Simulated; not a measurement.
# A defect in a wire: W wire along [100], 2 atoms a period, Mn in place of one W, part 2 of 3

What does the defect do to the conductance?

DFT PBE, plane waves, PAW; relaxation of a wire's period (the session's first sound run).

So far. Step 2 (Relaxation of atoms and period): The cell's length comes to 2.978 Å with spin left out.

## Step 3: The wire at its relaxed period

This step: DFT PBE, plane waves, PAW; channels and complex bands of a perfect wire.

At the relaxed period the Bloch states of the perfect wire are found at each energy: those that move forward count the open channels, and those that decay describe how a disturbance dies away inside the wire itself. An energy step of 0.05 eV is too coarse for the program's thermal average, and saves time.

File input.yaml:

```yaml
crystal:
  lattice:
    - [8.385, 0.0, 0.0]
    - [0.0, 8.385, 0.0]
    - [0.0, 0.0, 2.9783318098]
  atoms:
    - { symbol: W, position: [0.426063455, 0.426063455, 0.0] }
    - { symbol: W, position: [0.573936545, 0.573936545, 0.5] }
kpoints:
  mp_grid: { grid: [1, 1, 27] }
scf:
  occupations: { method: fermi_dirac, width: 0.05 }
hamiltonian:
  xc: pbe
output:
  transmission:
    e_range: [-1.5, 1.5]
    de: 0.05
    kmesh: [1, 1]
    reduced_basis: true
    leads: [[0, 0]]
basis:
  ecutwfc: "340 eV"
```

Command:

```console
$ dft run input.yaml --threads 4 --pin off --max-ram 16384MiB --backend cpu --events-out ev --progress --plain --runs-dir out
```

Numbers of over 12 decimals in the logs are rounded to 6 here.

The program printed:

```text
Warning: basis.ecutwfc = 340 eV is below the records' recommended 420 eV, and the density's cutoff is lower with it unless basis.ecutrho_ratio is high enough to keep the records' density cutoff: compare with a run at a higher cutoff
[...]
Crystal: 2 atoms, lattice volume = 209.401 Å³
Basis set: ecut = 340 eV, 3017 PW (Γ)
Bands: 18, of which v1, the nominal top of the filled ones, is band 14 counted from 1 (13 counted from 0)
Symmetry: 8 space group operations
[...]
k-points: 14 of 27
[...]
SCF iter   1: F=—  HF=-20762.078560 eV  |F-HF|=—  |Δ(HF+E_count)|=         —  Δρ=8.24e-3  dr2=1.32e-1  ethr=1.77e-3  ⟨swp⟩=6.1  Hψ=1239  notcnv=0
[...]
SCF iter   7: F=-20762.059644 eV  HF=-20762.059644 eV  |F-HF|=3.94e-8  |Δ(HF+E_count)|=   3.46e-7  Δρ=3.06e-6  dr2=1.65e-8  ethr=3.57e-10  ⟨swp⟩=5.1  Hψ=867  notcnv=0
SCF 1 converged in 7 iterations: F = -20762.059644 eV  dr2 = 1.65e-8
[...]
transmission: 4 of 24 steps passed
transmission: 8 of 24 steps passed
[...]
transmission: 24 of 24 steps passed
SCF converged after 7 iterations
Free energy (F): -20762.059644 eV
[...]
Internal energy: -20762.040146 eV  (E = F + TS)
E sigma→0 (E₀):  -20762.049895 eV
Entropy (-TS):   -0.019497 eV (-9.749 meV/atom)
Fermi energy:    0.202295 eV
[...]
--- Band table (eV; the first three rows and the last of 14) ---
  k-point 0: bands = [... 10 lower, -1.8329, -1.6254, -1.5481, -0.2701, 0.7118, 0.7407, 1.4408, 1.5217]
  k-point 1: bands = [... 10 lower, -1.8358, -1.6901, -1.5316, -0.1933, 0.3851, 1.0553, 1.4635, 1.5024]
  k-point 2: bands = [... 10 lower, -1.8469, -1.8454, -1.4823, -0.0015, 0.0378, 1.3685, 1.4498, 1.5319]
  k-point 13: bands = [... 10 lower, -2.3357, -2.1595, 0.1173, 0.2641, 1.1007, 1.1804, 2.1900, 2.3867]
--- Transmission ---
  basis      : 497 plane waves across, 4 finite elements along
  points     : 1, standing for a mesh of 1 x 1
  energies   : 61 from -1.500000 to 1.500000 eV about the Fermi level, 0.050000 eV apart; the leads are filled to 0.000000 eV, and channels, transmission and decay are at 0.000000 eV
  crystal 0  : W2, at the sites [0, 0], period 2.9783 Å: whole cells are its period
    offset         : up to 0.0000 Å between an atom of the period and one for which it stands
    channels       : 4.000000e0 a spin
    conductance    : none, the energies end too early or step too widely for 300 K: set another output.transmission.e_range or a lower de, or, where they end at an eighth of basis.ecutwfc, a higher one
```

Wall time 12 s (4 threads of Arm Neoverse V1, shared host); peak memory 0.58 GiB.

In the SCF lines HF is the Harris–Foulkes energy and dr2 the Hartree energy of the density residual, in eV; the loop may stop once dr2 is under the threshold and the program's other checks hold. Hψ counts applications of the Hamiltonian.

Numbers from this step:

- energy at zero smearing: -20762.0499 eV
- channels at the energy nearest the Fermi level, one spin: 4
- band gap: 0 eV

Table of open channels of the lead, one spin by energy, zero at the Fermi level:

```csv
energy (eV),"open channels of the lead, one spin"
-1.50,3
-1.40,3
-1.30,3
-1.20,3
-1.10,3
-1.00,3
-0.90,3
-0.80,3
-0.65,3
-0.55,3
-0.45,4
-0.35,4
-0.25,4
-0.15,4
-0.05,4
0.00,4
0.05,4
0.15,2
0.25,2
0.35,2
0.45,2
0.55,2
0.65,2
0.80,4
0.90,6
1.00,2
1.10,4
1.20,4
1.30,5
1.40,5
1.50,5
```

The slowest values at each energy, most degenerate partners merged, listed up to 1.5 1/Å. The Im kz of the slowest decaying states by energy, zero at the Fermi level:

```csv
energy (eV),decay 1 (Å⁻¹),decay 2 (Å⁻¹),decay 3 (Å⁻¹),decay 4 (Å⁻¹)
-1.50,0.143,0.149,0.476,0.858
-1.40,0.153,0.154,0.484,0.842
-1.25,0.155,0.162,0.492,0.817
-1.15,0.152,0.163,0.495,0.801
-1.00,0.144,0.157,0.496,0.775
-0.90,0.135,0.149,0.495,0.757
-0.80,0.137,0.141,0.492,0.739
-0.65,0.108,0.169,0.486,0.711
-0.55,0.0741,0.181,0.480,0.692
-0.40,0.191,0.469,0.662,0.811
-0.30,0.194,0.461,0.642,0.790
-0.20,0.195,0.451,0.620,0.769
-0.05,0.191,0.434,0.587,0.735
0.00,0.189,0.427,0.575,0.723
0.05,0.187,0.420,0.564,0.711
0.20,0.0715,0.175,0.397,0.527
0.30,0.0900,0.164,0.379,0.501
0.40,0.101,0.150,0.359,0.473
0.55,0.106,0.119,0.323,0.429
0.65,0.0869,0.1000,0.294,0.396
0.80,0.0534,0.238,0.342,0.475
0.90,0.185,0.301,0.432,0.784
1.00,0.0425,0.0974,0.126,0.252
1.15,0.120,0.153,0.225,0.295
1.25,0.146,0.222,0.270,0.719
1.40,0.151,0.173,0.324,0.689
1.50,0.187,0.216,0.354,0.668
```

At the computed energy nearest the Fermi level there are 4 channels a spin.

## Step 4: Relaxing the junction

This step: DFT PBE, plane waves, PAW; relaxation of a junction in a wire, ends held.

System of this step: W wire along [100], 2 atoms a period, Mn in place of one W. The cell holds 18 atoms: 17 W and 1 Mn. Cell: a = 8.385 Å, b = 8.385 Å, c = 26.805 Å, α = 90.0°, β = 90.0°, γ = 90.0°. Regions: held atoms, 12 atoms (12 W); free atoms, 6 atoms (5 W and 1 Mn). Vacuum lies along a and b. The structure's axis is c.

6 atoms at the defect are free to relax, while 12 stay where the perfect wire has them, so that the ends still repeat as a lead. The cutoff is set under the files' recommended one to save time.

File input.yaml:

```yaml
crystal:
  lattice:
    - [8.385, 0.0, 0.0]
    - [0.0, 8.385, 0.0]
    - [0.0, 0.0, 26.8049862879]
  atoms:
    - { symbol: W, position: [0.426063455, 0.426063455, 0.0] }
    - { symbol: W, position: [0.573936545, 0.573936545, 0.055555556] }
    - { symbol: W, position: [0.426063455, 0.426063455, 0.111111111] }
    - { symbol: W, position: [0.573936545, 0.573936545, 0.166666667] }
    - { symbol: W, position: [0.426063455, 0.426063455, 0.222222222] }
    - { symbol: W, position: [0.573936545, 0.573936545, 0.277777778] }
    - { symbol: W, position: [0.426063455, 0.426063455, 0.333333333] }
    - { symbol: W, position: [0.573936545, 0.573936545, 0.388888889] }
    - { symbol: Mn, position: [0.426063455, 0.426063455, 0.444444444], spin: 4.0 }
    - { symbol: W, position: [0.573936545, 0.573936545, 0.5] }
    - { symbol: W, position: [0.426063455, 0.426063455, 0.555555556] }
    - { symbol: W, position: [0.573936545, 0.573936545, 0.611111111] }
    - { symbol: W, position: [0.426063455, 0.426063455, 0.666666667] }
    - { symbol: W, position: [0.573936545, 0.573936545, 0.722222222] }
    - { symbol: W, position: [0.426063455, 0.426063455, 0.777777778] }
    - { symbol: W, position: [0.573936545, 0.573936545, 0.833333333] }
    - { symbol: W, position: [0.426063455, 0.426063455, 0.888888889] }
    - { symbol: W, position: [0.573936545, 0.573936545, 0.944444444] }
magnetization:
  spin_polarized: true
kpoints:
  mp_grid: { grid: [1, 1, 1] }
scf:
  occupations: { method: fermi_dirac, width: 0.1 }
hamiltonian:
  xc: pbe
relax:
  constraints: [{ sites: [0, 1, 2, 3, 4, 5, 12, 13, 14, 15, 16, 17] }]
  f_tol: 0.07
  max_steps: 30
basis:
  ecutwfc: "340 eV"
```

The program printed:

```text
[...]
Warning: crystal.symmetry: narrowed to the stabiliser of the relax constraints — unitary ops 4 → 2; lowered at sites 5, 11 (the operations that carried what is held of a site onto what its image site leaves free; the constrained walk keeps no symmetry that its constraints do not admit)
[...]
Crystal: 18 atoms, lattice volume = 1884.611 Å³
Basis set: ecut = 340 eV, 26825 PW (Γ), exchange–correlation on 108×108×324 points (8 copies of the dense FFT grid, shifted against one another)
Bands: 155, of which v1, the nominal top of the filled ones, is band 127 counted from 1 (126 counted from 0)
Symmetry: 2 space group operations
k-points: 1
[...]
Starting moments: Σ|m| = 4 μB on 1 of 18 sites
[...]
SCF iter   1: F=—  HF=-180399.577229 eV  |F-HF|=—  |Δ(HF+E_count)|=         —  Δρ=2.17e-2 (↑2.07e-2 ↓2.17e-2)  dr2=1.01e2  dr2_m=2.66e-1  M=2.488 μB ∫|m|=4.813 μB  β_m=0.30  ethr=3.10e-3  ⟨swp⟩=8.0  Hψ=1283  notcnv=0
[...]
spin=Collinear: LDOS preconditioning applied to the charge; magnetization (m = ρ↑ − ρ↓) channel mixes plain (no charge-response kernel on spin).
SCF iter   2: F=—  HF=-180375.823865 eV  |F-HF|=—  |Δ(HF+E_count)|=    2.38e1  Δρ=1.04e-2 (↑1.03e-2 ↓1.04e-2)  dr2=1.62e1  dr2_m=2.66e-1  M=2.260 μB ∫|m|=4.937 μB  β_m=0.36  ethr=3.10e-3  ⟨swp⟩=5.0  Hψ=872  notcnv=0
[...]
SCF iter  26: F=-180373.561612 eV  HF=-180373.561615 eV  |F-HF|=3.17e-6  |Δ(HF+E_count)|=   1.21e-5  Δρ=1.39e-5 (↑1.39e-5 ↓1.02e-5)  dr2=5.23e-6  dr2_m=1.48e-6  M=1.389 μB ∫|m|=8.358 μB  ethr=1.71e-9  ⟨swp⟩=1.0  Hψ=992  notcnv=0
SCF 1 converged in 26 iterations: F = -180373.561612 eV  dr2 = 5.23e-6
[...]
relax step   1: F+E_penalty+E_count = -180373.56161228 eV  Δ(F+E_penalty+E_count) = +0.000e0 eV  max|allowed force component| = 7.257e-1 eV/Å  Δτ_max = 0.0000 Å  (26 SCF iters, dr2 threshold 1.00e-4 eV, accepted)
[...]
Starting moments: Σ|m| = 4 μB on 1 of 18 sites; this step starts from the density that it was given
[...]
SCF iter   8: F=-180373.628287 eV  HF=-180373.628290 eV  |F-HF|=3.49e-6  |Δ(HF+E_count)|=   4.41e-6  Δρ=1.01e-5 (↑1.01e-5 ↓9.20e-6)  dr2=5.74e-6  dr2_m=1.12e-6  M=1.279 μB ∫|m|=7.892 μB  ethr=1.30e-8  ⟨swp⟩=4.0  Hψ=792  notcnv=0
SCF 2 converged in 8 iterations: F = -180373.628287 eV  dr2 = 5.74e-6
relax step   2: F+E_penalty+E_count = -180373.62828695 eV  Δ(F+E_penalty+E_count) = -6.667e-2 eV  max|allowed force component| = 3.255e-1 eV/Å  Δτ_max = 0.0780 Å  (8 SCF iters, dr2 threshold 3.29e-5 eV, accepted)
SCF iter   1: F=—  HF=-180373.624216 eV  |F-HF|=—  |Δ(HF+E_count)|=         —  Δρ=3.50e-3 (↑3.50e-3 ↓2.80e-3)  dr2=1.90e-1  dr2_m=1.43e-1  M=1.014 μB ∫|m|=7.639 μB  β_m=0.30  ethr=9.21e-4  ⟨swp⟩=4.5  Hψ=700  notcnv=0
[...]
SCF iter   9: F=-180373.655239 eV  HF=-180373.655241 eV  |F-HF|=1.99e-6  |Δ(HF+E_count)|=   2.64e-6  Δρ=8.34e-6 (↑7.15e-6 ↓8.34e-6)  dr2=3.36e-6  dr2_m=8.57e-7  M=0.983 μB ∫|m|=7.459 μB  ethr=2.62e-9  ⟨swp⟩=3.0  Hψ=1060  notcnv=0
SCF 3 converged in 9 iterations: F = -180373.655239 eV  dr2 = 3.36e-6
[...]
relax step   3: F+E_penalty+E_count = -180373.65523903 eV  Δ(F+E_penalty+E_count) = -2.695e-2 eV  max|allowed force component| = 3.907e-1 eV/Å  Δτ_max = 0.0859 Å  (9 SCF iters, dr2 threshold 6.62e-6 eV, accepted)
[...]
relax step   4: F+E_penalty+E_count = -180373.68072513 eV  Δ(F+E_penalty+E_count) = -2.549e-2 eV  max|allowed force component| = 5.262e-1 eV/Å  Δτ_max = 0.1947 Å  (27 SCF iters, dr2 threshold 3.07e-5 eV, accepted)
[...]
relax step   5: F+E_penalty+E_count = -180373.70745029 eV  Δ(F+E_penalty+E_count) = -2.673e-2 eV  max|allowed force component| = 9.138e-2 eV/Å  Δτ_max = 0.0677 Å  (17 SCF iters, dr2 threshold 1.00e-4 eV, accepted)
SCF iter   1: F=—  HF=-180373.701112 eV  |F-HF|=—  |Δ(HF+E_count)|=         —  Δρ=1.10e-3 (↑1.10e-3 ↓1.04e-3)  dr2=3.25e-2  dr2_m=1.60e-2  M=0.305 μB ∫|m|=4.160 μB  β_m=0.65  ethr=1.70e-4  ⟨swp⟩=2.0  Hψ=528  notcnv=0
[...]
SCF iter  19: F=-180373.708552 eV  HF=-180373.708552 eV  |F-HF|=2.46e-8  |Δ(HF+E_count)|=   2.19e-8  Δρ=6.19e-7 (↑5.43e-7 ↓6.19e-7)  dr2=3.09e-8  dr2_m=3.29e-9  M=0.284 μB ∫|m|=4.172 μB  ethr=1.17e-11  ⟨swp⟩=2.0  Hψ=848  notcnv=0
SCF 6 converged in 19 iterations: F = -180373.708552 eV  dr2 = 3.09e-8
relax step   6: F+E_penalty+E_count = -180373.70855157 eV  Δ(F+E_penalty+E_count) = -1.101e-3 eV  max|allowed force component| = 7.222e-3 eV/Å  Δτ_max = 0.0208 Å  (19 SCF iters, accepted)
an SCF from ferrimagnetic starting moments (0.00, 0.00, 0.00, 0.00, 0.00, 0.00, 0.00, 2.00, 4.00, -2.00, 0.00, 0.00, 0.00, 0.00, 0.00, 0.00, 0.00, 0.00 Bohr magnetons, atom by atom) was not made, so that it is not known whether that order lies lower: the deck asks for what bars it, or types moments that do (magnetization.spin_polarized, in the input reference, names some of the keys), or the run goes by scf.lower_state_search: light, the default, which as a rule tries one only behind a close that has lost an order of both signs, or on which an open d or half-filled 4f shell of a PAW file has lost a moment that was set nearer to Hund's than to what is left; [rest of the remark cut]
SCF converged after 19 iterations
Magnetization: 0.2838 μB (126.6419 up, 126.3581 down)
Absolute magnetization: 4.1730 μB (∫|ρ↑−ρ↓|, with the PAW one-centre terms)
[...]
Per-site moments (μB) at R_I (Å): [(0.024162, 0.948965), (-0.025747, 0.948965), (0.027110, 0.948965), (-0.039316, 0.948965), (0.042681, 0.948965), (-0.093318, 0.948965), (0.141957, 0.939361), (-0.247611, 0.879766), (0.935143, 0.879766), (-0.248130, 0.879853), (0.141714, 0.938874), (-0.097075, 0.951290), (0.044708, 0.948965), (-0.039698, 0.948965), (0.027643, 0.948965), (-0.025976, 0.948965), (0.024109, 0.948965), (-0.030829, 0.948965)]
Free energy (F): -180373.708552 eV
[...]
Internal energy: -180373.146747 eV  (E = F + TS)
E sigma→0 (E₀):  -180373.427649 eV
Entropy (-TS):   -0.561805 eV (-31.211 meV/atom)
Fermi energy:    0.151292 eV
[...]
--- Forces (eV/Å), atoms counted from 1 ---
  atom   1  W     -0.04863082    -0.04863082    -0.03688624
  atom   2  W     -0.02483305    -0.02483305    -0.00468306
  atom   3  W      0.07607040     0.07607040     0.01866563
  atom   4  W     -0.00513101    -0.00513101     0.05873221
  atom   5  W     -0.11794718    -0.11794718     0.07722385
  atom   6  W      0.09879481     0.09879481    -0.05222331
  atom   7  W     -0.00533331    -0.00533331     0.00334554
  atom   8  W     -0.00168400    -0.00168400     0.00722167
  atom   9  Mn     0.00231925     0.00231925    -0.00420117
  atom  10  W      0.00253358     0.00253358    -0.00020154
  atom  11  W     -0.00335884    -0.00335884    -0.00107464
  atom  12  W      0.00470255     0.00470255     0.00245909
  atom  13  W     -0.03514089    -0.03514089    -0.10042617
  atom  14  W     -0.00740011    -0.00740011    -0.00718133
  atom  15  W      0.07641681     0.07641681    -0.00708327
  atom  16  W     -0.03858470    -0.03858470     0.00418649
  atom  17  W     -0.03795670    -0.03795670     0.03895720
  atom  18  W      0.06533865     0.06533865     0.00316240
  max |Σ_I F_I| component: 1.75e-4 eV/Å
--- Relaxed structure (6 steps of the walk, 6 accepted, 0 SCFs on fresh bases) ---
  F+E_penalty+E_count = -180373.70855157 eV   max|allowed force component| = 7.222e-3 eV/Å
  atoms:
    - { symbol: W, position: [0.426063455, 0.426063455, -5.5555539142814074e-11] }
    - { symbol: W, position: [0.573936545, 0.573936545, 0.055556] }
    - { symbol: W, position: [0.426063455, 0.426063455, 0.111111] }
    - { symbol: W, position: [0.573936545, 0.573936545, 0.166667] }
    - { symbol: W, position: [0.426063455, 0.426063455, 0.222222] }
    - { symbol: W, position: [0.573936545, 0.573936545, 0.277778] }
    - { symbol: W, position: [0.427296, 0.427296, 0.334607] }
    - { symbol: W, position: [0.577615, 0.577615, 0.387478] }
    - { symbol: Mn, position: [0.453077, 0.453077, 0.444884] }
    - { symbol: W, position: [0.579063, 0.579063, 0.501679] }
    - { symbol: W, position: [0.429556, 0.429556, 0.554928] }
    - { symbol: W, position: [0.576067, 0.576067, 0.611909] }
    - { symbol: W, position: [0.426063455, 0.426063455, 0.666667] }
    - { symbol: W, position: [0.573936545, 0.573936545, 0.722222] }
    - { symbol: W, position: [0.426063455, 0.426063455, 0.777778] }
    - { symbol: W, position: [0.573936545, 0.573936545, 0.833333] }
    - { symbol: W, position: [0.426063455, 0.426063455, 0.888889] }
    - { symbol: W, position: [0.573936545, 0.573936545, 0.944444] }
```

Elapsed: 2 min, on 4 threads; peak memory 1.7 GiB; 7.9 min of CPU time.

Step by step:

```csv
step,energy less that of the first step (eV),largest force component (eV/Å)
1,0.0000,0.7257
2,-0.0667,0.3255
3,-0.0936,0.3907
4,-0.1191,0.5262
5,-0.1458,0.0914
6,-0.1469,0.0072
```

The atoms that moved most (Å):

```csv
atom,dx,dy,dz,length
Mn9,0.227,0.227,0.012,0.321
W10,0.043,0.043,0.045,0.076
W8,0.031,0.031,-0.038,0.058
W11,0.029,0.029,-0.017,0.045
W7,0.010,0.010,0.034,0.037
W12,0.018,0.018,0.021,0.033
```

Final coordinates:

```cif
data_structure
_symmetry_space_group_name_H-M 'P 1'
_symmetry_Int_Tables_number 1
_cell_length_a 8.3850
_cell_length_b 8.3850
_cell_length_c 26.8050
_cell_angle_alpha 90.000
_cell_angle_beta 90.000
_cell_angle_gamma 90.000
_cell_volume 1884.61
loop_
_atom_site_label
_atom_site_type_symbol
_atom_site_fract_x
_atom_site_fract_y
_atom_site_fract_z
_atom_site_occupancy
W1 W 0.42606 0.42606 0.00000 1
W2 W 0.57394 0.57394 0.05556 1
W3 W 0.42606 0.42606 0.11111 1
W4 W 0.57394 0.57394 0.16667 1
W5 W 0.42606 0.42606 0.22222 1
W6 W 0.57394 0.57394 0.27778 1
W7 W 0.42730 0.42730 0.33461 1
W8 W 0.57761 0.57761 0.38748 1
Mn9 Mn 0.45308 0.45308 0.44488 1
W10 W 0.57906 0.57906 0.50168 1
W11 W 0.42956 0.42956 0.55493 1
W12 W 0.57607 0.57607 0.61191 1
W13 W 0.42606 0.42606 0.66667 1
W14 W 0.57394 0.57394 0.72222 1
W15 W 0.42606 0.42606 0.77778 1
W16 W 0.57394 0.57394 0.83333 1
W17 W 0.42606 0.42606 0.88889 1
W18 W 0.57394 0.57394 0.94444 1
```

This step gave:

* energy at zero smearing: -180373.4276 eV
* total moment: 0.2838 μB
* absolute moment: 4.173 μB

Site moment by atom:

```csv
atom,site moment (μB)
W1,0.024
W2,-0.026
W3,0.027
W4,-0.039
W5,0.043
W6,-0.093
W7,0.142
W8,-0.248
Mn9,0.935
W10,-0.248
W11,0.142
W12,-0.097
W13,0.045
W14,-0.040
W15,0.028
W16,-0.026
W17,0.024
W18,-0.031
```

The largest force component on a free atom ends at 0.007 eV/Å, under the limit of 0.07. Mn ends nearest to W at 2.13 Å, W at 2.13 Å, W at 2.96 Å and W at 2.97 Å; its sphere holds +0.94 μB.

(Continued in part 3 of 3.)

[Logs are printed without paths, hosts, clocks, repeated set-up lines and the standing remarks that a program may print on its own settings, such as how far it seeks lower states.]

[Hosts, paths, dates, database ids (printed as entryN), source tags and the programs' standing remarks are cut or masked in the printed files.]
